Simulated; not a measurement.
**EuS (rocksalt): how the settings move a single-point run**

How sensitive is a single-point run of EuS (rocksalt) to its settings? A reference run comes first, then four runs with altered input.

Computed with an electronic-structure code (reference: DFT PBE+U, scalar-relativistic, plane waves, PAW, unless a step's input says otherwise).

3 further runs of the same task are left out: 3 that didn't finish.

## (1) The structure to begin with

The structure is cubic, space group Fm-3m (No. 225). The conventional cell has a = 5.985 Å, b = 5.985 Å, c = 5.985 Å, α = 90.00°, β = 90.00°, γ = 90.00°. Eu (site symmetry m-3m) is surrounded by 6 S at 2.99 Å. S (site symmetry m-3m) is surrounded by 6 Eu at 2.99 Å.

Coordinates:

```
Eu S
1.0
     0.00000    2.99238    2.99238
     2.99238    0.00000    2.99238
     2.99238    2.99238    0.00000
Eu S
1 1
Direct
  0.50000 0.50000 0.50000
  0.00000 0.00000 0.00000
```

## (2) Baseline

input.yaml reads:

```yaml
crystal:
  lattice:
    - [0.0, 2.9923768132, 2.9923768132]
    - [2.9923768132, 0.0, 2.9923768132]
    - [2.9923768132, 2.9923768132, 0.0]
  atoms:
    - { symbol: Eu, position: [0.5, 0.5, 0.5], spin: 7.56 }
    - { symbol: S, position: [0.0, 0.0, 0.0] }
basis:
  ecutwfc: 420
  ecutrho_ratio: 4
kpoints:
  mp_grid: { grid: [8, 8, 8] }
  band_path:
    path:
      - [[0.0, 0.0, 0.0], [0.5, 0.0, 0.5], [0.625, 0.25, 0.625]]
      - [[0.375, 0.375, 0.75], [0.0, 0.0, 0.0], [0.5, 0.5, 0.5], [0.5, 0.25, 0.75], [0.5, 0.0, 0.5]]
    npoints: 14
hamiltonian:
  xc: pbe
  hubbard: { sites: [{ species: Eu, l: f, u_eff: 6.0 }] }
scf:
  occupations: { method: gaussian, width: 0.05 }
  lower_state_search: "off"
  n_extra_bands: 16
output:
  forces: true
  stress: true
  eigenvalues: true
  populations: true
  hubbard: { sites: [{ species: Eu, l: f }] }
  dos: { projected: true, de: 0.02, nscf_kmesh: { grid: [12, 12, 12] } }
  bader: true
  write_density: true
  write_potential: true
  elf: true
  volumetric_format: npy
magnetization:
  spin_polarized: true
checkpoint:
  read: start.run
  write: ck
  compress: false
  write_wavefunctions: false
  write_every: 100000
```

Launch:

```bash
$ dft run input.yaml --threads 4 --pin off --max-ram 7168MiB --backend cpu --events-out ev --progress --plain --runs-dir out
```

From the output:

```text
[...]
Basis set: ecut = 420 eV, 1067 PW (Γ), exchange–correlation on 60×60×60 points (8 copies of the dense FFT grid, shifted against one another)
[...]
Magnetic group: BNS 225.116 (UNI 1618), of the structure as read, at distance tolerance 3.8e-5 Å
k-points: 29 of 512
[...]
SCF iter   1: F=—  HF=-9672.610324 eV  |F-HF|=—  |Δ(HF+E_count)|=         —  Δρ=3.26e-6 (↑3.19e-6 ↓3.26e-6)  dr2=5.55e-10  dr2_m=4.89e-9  M=7.000 μB ∫|m|=7.136 μB  β_m=0.30  ethr=4.04e-8  ⟨swp⟩=3.5  Hψ=13707  notcnv=0
[...]
preconditioner: auto → none  [insulator: Δε(μ)=0.774 eV  Ē_g=16.448 eV  σ=0.050 eV  W_gap=1.00  n_scr=14 (ndim 8)  ℏωp=23.2 eV  f_vac=0.000  D(μ)=0.00/eV (n_scr^D=0)  ε∞_Penn≈3.0]
SCF iter   2: F=-9672.610324 eV  HF=-9672.610324 eV  |F-HF|=2.06e-9  |Δ(HF+E_count)|=   2.00e-8  Δρ=2.61e-6 (↑2.61e-6 ↓2.43e-6)  dr2=1.45e-10  dr2_m=3.01e-9  M=7.000 μB ∫|m|=7.136 μB  ethr=2.41e-12  ⟨swp⟩=10.4  Hψ=8329  notcnv=0
[...]
SCF converged after 2 iterations
Magnetization: 7.0000 μB (15.0000 up, 8.0000 down)
[...]
Free energy (F): -9672.610324 eV
[...]
E sigma→0 (E₀):  -9672.610324 eV
Fermi energy:    9.146256 eV
[...]
  P = ⅓ Tr σ = 0.0344 GPa (0.344 kbar)
[...]
```

Wall time 5.3 s (4 threads of Arm Neoverse V2, shared host); peak memory 0.47 GiB.

## (3) Changed: occupations.method fermi_dirac, occupations.width 0.005, accuracy low, lower_state_search left out

input.yaml reads:

```yaml
crystal:
  lattice:
    - [0.0, 2.9923768132, 2.9923768132]
    - [2.9923768132, 0.0, 2.9923768132]
    - [2.9923768132, 2.9923768132, 0.0]
  atoms:
    - { symbol: Eu, position: [0.5, 0.5, 0.5], spin: 7.0 }
    - { symbol: S, position: [0.0, 0.0, 0.0] }
basis:
  ecutwfc: 420
  ecutrho_ratio: 4
kpoints:
  mp_grid: { grid: [8, 8, 8] }
hamiltonian:
  xc: pbe
  hubbard: { sites: [{ species: Eu, l: f, u_eff: 6.0 }] }
scf:
  occupations: { method: fermi_dirac, width: 0.005 }
output:
  forces: true
  stress: true
magnetization:
  spin_polarized: true
accuracy: low
```

Launch:

```bash
$ dft run input.yaml --threads 4 --pin off --max-ram 7168MiB --backend cpu --events-out ev --progress --plain --runs-dir out
```

Log (excerpt; [...] marks lines left out):

```text
Warning: RAYON_NUM_THREADS=4 ignored (pool sized by the plan → 4); use --threads N
Eu: projections on atomic orbitals take those of the free atom [Kr 4d10] 4f7 5s2 5p6 5d0 6s2, of charge +0.00 (hamiltonian.pseudopotentials.projection_atoms); the dataset's partial waves leave at most 1.0e-3 of an orbital's norm unspanned inside its sphere
S: projections on atomic orbitals take those of the free atom [Ne] 3s2 3p4, of charge +0.00 (hamiltonian.pseudopotentials.projection_atoms); the dataset's partial waves leave at most 1.6e-7 of an orbital's norm unspanned inside its sphere
[...]
Pseudopotentials: kind: paw
Pseudopotential: Eu, paw, valence charge 17, recommended cutoff 420 eV (normal), Eu.paw
Pseudopotential: S, paw, valence charge 6, recommended cutoff 420 eV (normal), S.paw
Functional definition: PBE
[...]
Crystal: 2 atoms, lattice volume = 53.589 Å³
Basis set: ecut = 420 eV, 1067 PW (Γ), exchange–correlation on 60×60×60 points (8 copies of the dense FFT grid, shifted against one another)
Bands: 22, of which v1, the nominal top of the filled ones, is band 12 counted from 1 (11 counted from 0)
Symmetry: 48 space group operations
Space group: Fm-3m (ITA 225), of the structure as read, at distance tolerance 3.8e-5 Å
Magnetic group: BNS 225.116 (UNI 1618), of the structure as read, at distance tolerance 3.8e-5 Å
k-points: 29 of 512
[...]
SCF iter   1: F=—  HF=-9670.912300 eV  |F-HF|=—  |Δ(HF+E_count)|=         —  Δρ=5.44e-2 (↑5.44e-2 ↓3.34e-2)  dr2=2.04e0  dr2_m=5.11e-1  M=7.000 μB ∫|m|=7.072 μB  β_m=0.30  ethr=3.10e-3  ⟨swp⟩=6.0  Hψ=6146  notcnv=0  defer=13
[...]
iteration 1: the SCF starts in the orbital order of the open f shells that the search before it chose, by its bands or by converging an SCF in each of two, with that order's moments; no other order was found more than 0.2 meV higher (one found slightly lower counts as degenerate)
[...]
SCF iter   5: F=-9672.610324 eV  HF=-9672.610324 eV  |F-HF|=2.32e-9  |Δ(HF+E_count)|=   2.79e-7  Δρ=6.32e-6 (↑3.81e-6 ↓6.32e-6)  dr2=2.14e-8  dr2_m=9.96e-9  M=7.000 μB ∫|m|=7.136 μB  ethr=1.22e-10  ⟨swp⟩=5.3  Hψ=5152  notcnv=0
[...]
SCF converged after 12 iterations (7 of them in the search for the orbital order of the open f shells)
Magnetization: 7.0000 μB (15.0000 up, 8.0000 down)
Absolute magnetization: 7.1364 μB (∫|ρ↑−ρ↓|, with the PAW one-centre terms)
Spin contamination: 0.0091 ħ² per cell (⟨S²⟩ above its minimum at these occupations)
Per-site moments (μB) at R_I (Å): [(6.868911626500878, 1.2343554354450001), (-0.06470293074619915, 1.2343554354450001)]
Free energy (F): -9672.610324 eV
[...]
E sigma→0 (E₀):  -9672.610324 eV
Fermi energy:    9.146191 eV
[...]
--- Forces (eV/Å), atoms counted from 1 ---
  atom   1  Eu     0.00000000    -0.00000000    -0.00000000
  atom   2  S     -0.00000000     0.00000000     0.00000000
[...]
--- Stress (GPa, compression-positive) ---
        0.033137       0.000000      -0.000000
        0.000000       0.033137       0.000000
        0.000000      -0.000000       0.033137
  P = ⅓ Tr σ = 0.0331 GPa (0.331 kbar)
--- Band table (eV; the first three rows and the last of 58) ---
[... band rows left out ...]
[...]
Occupation matrices written to <dir>
```

Wall time 3.1 s (4 threads of Arm Neoverse V2, shared host); peak memory 0.39 GiB.

The changed input (smearing, accuracy level and search for lower states) leaves the energy the same to the digits printed.

## (4) Changed: dispersion d3bj, lower_state_search full

input.yaml reads:

```yaml
crystal:
  lattice:
    - [0.0, 2.9923768132, 2.9923768132]
    - [2.9923768132, 0.0, 2.9923768132]
    - [2.9923768132, 2.9923768132, 0.0]
  atoms:
    - { symbol: Eu, position: [0.5, 0.5, 0.5], spin: 7.0 }
    - { symbol: S, position: [0.0, 0.0, 0.0] }
basis:
  ecutwfc: 420
  ecutrho_ratio: 4
kpoints:
  mp_grid: { grid: [8, 8, 8] }
hamiltonian:
  xc: pbe
  hubbard: { sites: [{ species: Eu, l: f, u_eff: 6.0 }] }
  dispersion: d3bj
scf:
  occupations: { method: gaussian, width: 0.05 }
  lower_state_search: full
output:
  forces: true
  stress: true
  write_density: true
  write_potential: true
  elf: true
  volumetric_format: npy
magnetization:
  spin_polarized: true
```

Launch:

```bash
$ dft run input.yaml --threads 4 --pin off --max-ram 7168MiB --backend cpu --events-out ev --progress --plain --runs-dir out
```

Log (excerpt; [...] marks lines left out):

```text
Warning: RAYON_NUM_THREADS=4 ignored (pool sized by the plan → 4); use --threads N
Eu: projections on atomic orbitals take those of the free atom [Kr 4d10] 4f7 5s2 5p6 5d0 6s2, of charge +0.00 (hamiltonian.pseudopotentials.projection_atoms); the dataset's partial waves leave at most 1.0e-3 of an orbital's norm unspanned inside its sphere
S: projections on atomic orbitals take those of the free atom [Ne] 3s2 3p4, of charge +0.00 (hamiltonian.pseudopotentials.projection_atoms); the dataset's partial waves leave at most 1.6e-7 of an orbital's norm unspanned inside its sphere
the run goes by scf.lower_state_search full: where its kind and settings allow, a search for a lower-energy state can add stability tests and further SCF calculations, which can take many times as long as the SCF (see the manual's entry of the key); standard usually adds fewer, off none
[...]
[... 1 set-up line as earlier in the session ...]
[...]
SCF converged after 13 iterations (9 of them in the search for the orbital order of the open f shells)
Magnetization: 7.0000 μB (15.0000 up, 8.0000 down)
Absolute magnetization: 7.1363 μB (∫|ρ↑−ρ↓|, with the PAW one-centre terms)
Spin contamination: 0.0091 ħ² per cell (⟨S²⟩ above its minimum at these occupations)
Per-site moments (μB) at R_I (Å): [(6.868908430773831, 1.2343554354450001), (-0.06463069002433695, 1.2343554354450001)]
Free energy (F): -9673.260272 eV
[...]
E sigma→0 (E₀):  -9673.260272 eV
Fermi energy:    9.146254 eV
[...]
--- Forces (eV/Å), atoms counted from 1 ---
  atom   1  Eu     0.00000000     0.00000000     0.00000000
  atom   2  S     -0.00000000     0.00000000    -0.00000000
[...]
--- Stress (GPa, compression-positive) ---
       -1.985974       0.000000       0.000000
        0.000000      -1.985974       0.000000
       -0.000000      -0.000000      -1.985974
  P = ⅓ Tr σ = -1.9860 GPa (-19.860 kbar)
--- Band table (eV; the first three rows and the last of 58) ---
[... band rows left out ...]
[...]
Occupation matrices written to <dir>
```

Run time: 38 s. Hardware: 4 threads of Arm Neoverse V2, shared host; peak memory 1.1 GiB.

The energy moves by -325.0 meV/atom, nearly all of it the dispersion term itself (-325.0 meV/atom); that offset belongs to the model and is no gain or loss of stability; the pressure goes from 0.0 to -2.0 GPa.

## (5) Changed: xc_grid 3, mp_grid.grid [4, 4, 4], scf.algorithm density_mixing, lower_state_search left out

input.yaml reads:

```yaml
crystal:
  lattice:
    - [0.0, 2.9923768132, 2.9923768132]
    - [2.9923768132, 0.0, 2.9923768132]
    - [2.9923768132, 2.9923768132, 0.0]
  atoms:
    - { symbol: Eu, position: [0.5, 0.5, 0.5], spin: 7.0 }
    - { symbol: S, position: [0.0, 0.0, 0.0] }
basis:
  ecutwfc: 420
  ecutrho_ratio: 4
  xc_grid: 3
kpoints:
  mp_grid: { grid: [4, 4, 4] }
hamiltonian:
  xc: pbe
  hubbard: { sites: [{ species: Eu, l: f, u_eff: 6.0 }] }
scf:
  occupations: { method: gaussian, width: 0.05 }
  algorithm: density_mixing
output:
  forces: true
  stress: true
magnetization:
  spin_polarized: true
```

Launch:

```bash
$ dft run input.yaml --threads 4 --pin off --max-ram 7168MiB --backend cpu --events-out ev --progress --plain --runs-dir out
```

Log (excerpt; [...] marks lines left out):

```text
Warning: RAYON_NUM_THREADS=4 ignored (pool sized by the plan → 4); use --threads N
Eu: projections on atomic orbitals take those of the free atom [Kr 4d10] 4f7 5s2 5p6 5d0 6s2, of charge +0.00 (hamiltonian.pseudopotentials.projection_atoms); the dataset's partial waves leave at most 1.0e-3 of an orbital's norm unspanned inside its sphere
S: projections on atomic orbitals take those of the free atom [Ne] 3s2 3p4, of charge +0.00 (hamiltonian.pseudopotentials.projection_atoms); the dataset's partial waves leave at most 1.6e-7 of an orbital's norm unspanned inside its sphere
[...]
[... 4 set-up lines as earlier in the session ...]
[...]
Crystal: 2 atoms, lattice volume = 53.589 Å³
[...]
an eigenvalue changed by more than its tolerance at an iteration that met the thresholds in force, so the SCF went on 1 time: the last check found none over its tolerance
Magnetization: 7.0000 μB (15.0000 up, 8.0000 down)
Absolute magnetization: 7.1286 μB (∫|ρ↑−ρ↓|, with the PAW one-centre terms)
Spin contamination: 0.0085 ħ² per cell (⟨S²⟩ above its minimum at these occupations)
Per-site moments (μB) at R_I (Å): [(6.869224892091664, 1.2343554354450001), (-0.06072422226774109, 1.2343554354450001)]
Free energy (F): -9672.596637 eV
[...]
E sigma→0 (E₀):  -9672.596637 eV
Fermi energy:    9.153890 eV
[...]
--- Forces (eV/Å), atoms counted from 1 ---
  atom   1  Eu     0.00000000    -0.00000000    -0.00000000
  atom   2  S     -0.00000000     0.00000000    -0.00000000
[...]
--- Stress (GPa, compression-positive) ---
        0.215028       0.000000      -0.000000
        0.000000       0.215028       0.000000
       -0.000000      -0.000000       0.215028
  P = ⅓ Tr σ = 0.2150 GPa (2.150 kbar)
--- Band table (eV; the first three rows and the last of 16) ---
[... band rows left out ...]
[...]
Occupation matrices written to <dir>
```

Run time: 1.6 s. Hardware: 4 threads of Arm Neoverse V2, shared host; peak memory 0.35 GiB.

Changing the numerical grids, k-point mesh, solver and search for lower states moves the energy by +6.8 meV/atom.

## (6) Changing settings: xc_grid 2, lower_state_search left out

input.yaml reads:

```yaml
crystal:
  lattice:
    - [0.0, 2.9923768132, 2.9923768132]
    - [2.9923768132, 0.0, 2.9923768132]
    - [2.9923768132, 2.9923768132, 0.0]
  atoms:
    - { symbol: Eu, position: [0.5, 0.5, 0.5], spin: 7.0 }
    - { symbol: S, position: [0.0, 0.0, 0.0] }
basis:
  ecutwfc: 420
  ecutrho_ratio: 4
  xc_grid: 2
kpoints:
  mp_grid: { grid: [8, 8, 8] }
hamiltonian:
  xc: pbe
  hubbard: { sites: [{ species: Eu, l: f, u_eff: 6.0 }] }
scf:
  occupations: { method: gaussian, width: 0.05 }
output:
  forces: true
  stress: true
magnetization:
  spin_polarized: true
```

Launch:

```bash
$ dft run input.yaml --threads 4 --pin off --max-ram 7168MiB --backend cpu --events-out ev --progress --plain --runs-dir out
```

Log (excerpt; [...] marks lines left out):

```text
Warning: RAYON_NUM_THREADS=4 ignored (pool sized by the plan → 4); use --threads N
Eu: projections on atomic orbitals take those of the free atom [Kr 4d10] 4f7 5s2 5p6 5d0 6s2, of charge +0.00 (hamiltonian.pseudopotentials.projection_atoms); the dataset's partial waves leave at most 1.0e-3 of an orbital's norm unspanned inside its sphere
S: projections on atomic orbitals take those of the free atom [Ne] 3s2 3p4, of charge +0.00 (hamiltonian.pseudopotentials.projection_atoms); the dataset's partial waves leave at most 1.6e-7 of an orbital's norm unspanned inside its sphere
[...]
[... 4 set-up lines as earlier in the session ...]
[...]
Crystal: 2 atoms, lattice volume = 53.589 Å³
[...]
SCF converged after 13 iterations (9 of them in the search for the orbital order of the open f shells)
Magnetization: 7.0000 μB (15.0000 up, 8.0000 down)
Absolute magnetization: 7.1363 μB (∫|ρ↑−ρ↓|, with the PAW one-centre terms)
Spin contamination: 0.0091 ħ² per cell (⟨S²⟩ above its minimum at these occupations)
Per-site moments (μB) at R_I (Å): [(6.868908421110565, 1.2343554354450001), (-0.06463068787066756, 1.2343554354450001)]
Free energy (F): -9672.610324 eV
[...]
E sigma→0 (E₀):  -9672.610324 eV
Fermi energy:    9.146254 eV
[...]
--- Forces (eV/Å), atoms counted from 1 ---
  atom   1  Eu     0.00000000    -0.00000000     0.00000000
  atom   2  S     -0.00000000     0.00000000    -0.00000000
[...]
--- Stress (GPa, compression-positive) ---
        0.036058      -0.000000      -0.000000
        0.000000       0.036058      -0.000000
       -0.000000       0.000000       0.036058
  P = ⅓ Tr σ = 0.0361 GPa (0.361 kbar)
--- Band table (eV; the first three rows and the last of 58) ---
[... band rows left out ...]
[...]
Occupation matrices written to <dir>
```

Run time: 3.1 s. Hardware: 4 threads of Arm Neoverse V2, shared host; peak memory 0.4 GiB.

The changed input (search for lower states) leaves the energy the same to the digits printed.

## (7) All runs together

```csv
run,ending,energy change,pressure (GPa),gap (eV),abs. moment (μB),force (eV/Å),cycles,time
reference,converged,0,0.0,0.77,7.14,0.00,-,5.3 s
"1: occupations.method fermi_dirac, occupations.width 0.005, accuracy low, lower_state_search left out",converged,0.0 meV/atom (σ→0),0.0,0.77,7.14,0.00,12,3.1 s
"2: dispersion d3bj, lower_state_search full",converged,-325.0 meV/atom (offset of the dispersion model),-2.0,0.77,7.14,0.00,13,38 s
"3: xc_grid 3, mp_grid.grid [4, 4, 4], scf.algorithm density_mixing, lower_state_search left out",converged,+6.8 meV/atom,0.2,0.77,7.13,0.00,12,1.6 s
"4: xc_grid 2, lower_state_search left out",converged,0.0 meV/atom,0.0,0.77,7.14,0.00,13,3.1 s
```

Times don't compare one to one where runs were asked for different outputs or read a saved state (see the inputs); cycles may leave out searches for a lower state.

Residual by cycle in the longest SCF loop of each run; runs are numbered as in the table. The quantity is the density residual dr2, in eV.

```csv
cycle,reference,run 1,run 2,run 3,run 4
1,5.6e-10,2.04,2.04,2.02,2.04
2,1.4e-10,0.264,0.371,0.313,0.371
3,-,0.0869,0.0326,0.052,0.0326
4,-,0.0192,0.0229,0.0169,0.0229
5,-,0.00354,0.00695,0.00547,0.00695
6,-,5.2e-4,0.00614,0.00114,0.00614
7,-,5.3e-5,0.00107,3.2e-5,0.00107
8,-,-,6.6e-5,4.9e-7,6.6e-5
9,-,-,2.0e-6,-,2.0e-6
```

**Reading.** The gap of the reference lacks spin-orbit coupling, though the cell holds Eu.
